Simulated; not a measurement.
KF (NiAs type) at its r2SCAN geometry, run at 4 levels of theory. No spin polarisation and no zero-point or thermal motion; the cell was built from a prototype and may be hypothetical.

The r2SCAN input:
```yaml
crystal:
  lattice:
    - [3.6599340438, 0.0, 0.0]
    - [-1.8299670219, 3.1695958582, 0.0]
    - [0.0, 0.0, 6.4788100681]
  atoms:
    - { symbol: K, position: [0.0, 0.0, 0.0] }
    - { symbol: K, position: [0.0, 0.0, 0.5] }
    - { symbol: F, position: [0.3333333333, 0.6666666667, 0.25] }
    - { symbol: F, position: [0.6666666667, 0.3333333333, 0.75] }
kpoints:
  mp_grid: { grid: [12, 12, 4] }
  band_path:
    path:
      - [0.0, 0.0, 0.0]
      - [0.5, 0.0, 0.0]
      - [0.3333333333, 0.3333333333, 0.0]
      - [0.0, 0.0, 0.5]
      - [0.5, 0.0, 0.5]
      - [0.3333333333, 0.3333333333, 0.5]
    npoints: 1
hamiltonian:
  xc: r2scan
scf:
  occupations: { method: fixed }
  n_extra_bands: 5
output:
  forces: true
  stress: true
  eigenvalues: true
  write_density: true
  write_potential: true
  elf: true
  volumetric_format: npy
```

Main results, then, where recorded, the levels near the gap in eV from the Fermi energy (columns number the bands from 0), one row a point of the path (Γ, M, K, A, L, H):
```
Crystal: 4 atoms, lattice volume = 75.158 Å³
Symmetry: 24 space group operations
Space group: P63/mmc (ITA 194)
```
```
Basis set: ecut = 500 eV, 1943 PW (Γ)
Bands: 21, of which v1, the nominal top of the filled ones, is band 16 counted from 1 (15 counted from 0)
k-points: 57 of 576
Free energy (F): -4710.234582 eV
Fermi energy:    1.075236 eV
--- Stress (GPa, compression-positive) ---
        0.016464       0.000000       0.000000
        0.000000       0.016464       0.000000
        0.000000       0.000000       0.014683
  P = ⅓ Tr σ = 0.0159 GPa (0.159 kbar)
```
```tsv
band_12	band_13	band_14	band_15	band_16	band_17	band_18
-0.282	-0.073	0.000	0.000	6.866	9.803	10.121
-0.346	-0.241	-0.126	-0.051	8.817	10.472	10.725
-0.489	-0.292	-0.292	-0.041	9.892	9.892	10.864
-0.142	-0.142	-0.142	-0.142	8.175	8.175	10.916
-0.293	-0.293	-0.196	-0.196	9.475	9.475	11.349
-0.260	-0.260	-0.250	-0.250	10.177	10.177	11.401
```

The r2SCAN gap is direct at Γ: 6.87 eV.

**Question.** Another run on the same cell gave
```
Basis set: ecut = 420 eV, 1473 PW (Γ)
Bands: 21, of which v1, the nominal top of the filled ones, is band 16 counted from 1 (15 counted from 0)
k-points: 21 of 144
hybrid outer 1: dexx = +7.849e-3 eV, tail = 1.47e-5 eV
hybrid outer 2: dexx = +1.921e-7 eV, tail = 7.19e-9 eV, Δε = 2.38e-3 eV
Free energy (F): -4698.815004 eV
Fermi energy:    0.027775 eV
--- Stress (GPa, compression-positive) ---
        1.055804       0.000000       0.000000
        0.000000       1.055804       0.000000
        0.000000       0.000000       1.085504
  P = ⅓ Tr σ = 1.0657 GPa (10.657 kbar)
```
```tsv
band_12	band_13	band_14	band_15	band_16	band_17	band_18
-0.294	-0.075	0.000	0.000	8.207	11.349	11.579
-0.360	-0.239	-0.127	-0.053	10.354	12.016	12.165
-0.493	-0.301	-0.301	-0.040	11.431	11.431	12.385
-0.148	-0.148	-0.148	-0.148	9.547	9.547	12.443
-0.303	-0.303	-0.204	-0.204	11.017	11.017	12.779
-0.274	-0.274	-0.250	-0.250	11.732	11.732	12.937
```
Which level of theory and mesh gave it?

**Answer.** It is HSE06, judged by the exchange loop and the size of the gap (a near hybrid could fit too), on 6×6×4; the blocks that differ from the first input, but for the band path:
```yaml
kpoints:
  mp_grid: { grid: [6, 6, 4] }
hamiltonian:
  xc: hse06
```
The HSE06 gap is direct at Γ: 8.21 eV. At this geometry HSE06 finds +1.1 GPa, compression counted positive: its own equilibrium volume is larger. The stress of a hybrid is loosely converged here.

DDH-PBE0. Against the first input these blocks differ (the band path and keys that only write files left aside):
```yaml
crystal:
  host: atoms
kpoints:
  mp_grid: { grid: [6, 6, 4] }
hamiltonian:
  xc:
    exchange: pbe
    correlation: pbe
    exx: { coeff: inverse_dielectric }
```

```
ε∞ on k-mesh 6×6×4 of a primitive cell: xx 1.9866, yy 1.9866, zz 2.0313; 3/Tr ε∞, of that cell with its empty space = 0.4996313597431092; k-mesh period / interband length 26.56, judged at a direct gap of 6.204 eV
Basis set: ecut = 420 eV, 1473 PW (Γ)
Bands: 21, of which v1, the nominal top of the filled ones, is band 16 counted from 1 (15 counted from 0)
k-points: 21 of 144
hybrid outer 1: dexx = +7.307e-2 eV, tail = 2.53e-4 eV
hybrid outer 2: dexx = +1.895e-5 eV, tail = 5.16e-7 eV, Δε = 7.31e-3 eV
hybrid outer 3: dexx = +2.221e-8 eV, tail = 2.41e-8 eV, Δε = 3.88e-4 eV, ΔF = 4.05e-18 eV/Å
Free energy (F): -4701.745869 eV
Fermi energy:    -2.465555 eV
--- Stress (GPa, compression-positive) ---
        0.045464       0.000000       0.000000
        0.000000       0.045464       0.000000
        0.000000       0.000000      -0.107126
  P = ⅓ Tr σ = -0.0054 GPa (-0.054 kbar)
```
```tsv
band_12	band_13	band_14	band_15	band_16	band_17	band_18
-0.303	-0.070	0.000	0.000	11.850	15.269	15.377
-0.372	-0.227	-0.113	-0.049	14.099	15.887	16.081
-0.491	-0.298	-0.298	-0.030	15.185	15.185	16.356
-0.152	-0.152	-0.152	-0.152	13.218	13.218	16.349
-0.302	-0.302	-0.208	-0.208	14.791	14.791	16.632
-0.273	-0.273	-0.235	-0.235	15.496	15.496	16.818
```

DDH-PBE0 gives a direct gap of 11.85 eV at Γ. The mean stress, 0.0 GPa, is small, and the program warns that its thresholds are loose for a hybrid's stress.

PBE0. Against the first input these blocks differ (the band path and keys that only write files left aside):
```yaml
kpoints:
  mp_grid: { grid: [6, 6, 4] }
hamiltonian:
  xc: pbe0
```

```
Basis set: ecut = 420 eV, 1473 PW (Γ)
Bands: 21, of which v1, the nominal top of the filled ones, is band 16 counted from 1 (15 counted from 0)
k-points: 21 of 144
hybrid outer 1: dexx = +1.035e-2 eV, tail = 1.84e-5 eV
hybrid outer 2: dexx = +4.136e-7 eV, tail = 1.14e-8 eV, Δε = 2.63e-3 eV
Free energy (F): -4699.503282 eV
Fermi energy:    -0.387562 eV
--- Stress (GPa, compression-positive) ---
        0.983963       0.000000       0.000000
        0.000000       0.983963       0.000000
        0.000000       0.000000       1.005687
  P = ⅓ Tr σ = 0.9912 GPa (9.912 kbar)
```
```tsv
band_12	band_13	band_14	band_15	band_16	band_17	band_18
-0.299	-0.075	0.000	0.000	8.982	12.145	12.377
-0.367	-0.244	-0.130	-0.055	11.147	12.814	12.959
-0.500	-0.306	-0.306	-0.043	12.224	12.224	13.182
-0.151	-0.151	-0.151	-0.151	10.331	10.331	13.239
-0.307	-0.307	-0.208	-0.208	11.812	11.812	13.570
-0.279	-0.279	-0.255	-0.255	12.526	12.526	13.733
```

The PBE0 gap is direct at Γ: 8.98 eV. The mean pressure is +1.0 GPa (compression positive), so PBE0 would enlarge the cell's volume. (The program warns that its thresholds are loose for a hybrid's stress.)

The hybrids run on coarser meshes, which limits their stresses and small splittings of levels.

Totals of different functionals can't be compared.

The meshes of the hybrids are coarse, so their gaps aren't converged to the digits shown.

Timing: 8 timed runs behind this (inputs of 4 atoms) needed 10 s to 4.6 min of wall time each (median 52 s), on 2 threads of Intel Xeon at 2.5 GHz (Skylake/Cascade Lake). Of these: PBE band structure, 10 s; r2SCAN single point, 15 s; PBE relaxation, 46 s; r2SCAN relaxation, 57 s; PBE0 single point, 3.4 min; HSE06 single point, 4 min. Launch command: `dft run input.yaml --threads 2 --pin off --max-ram 2211MiB --backend cpu --events-out ev --progress --plain --runs-dir out`. Each time covers all that its run computed. The machines were shared, so the times are rough. The program was a development build.
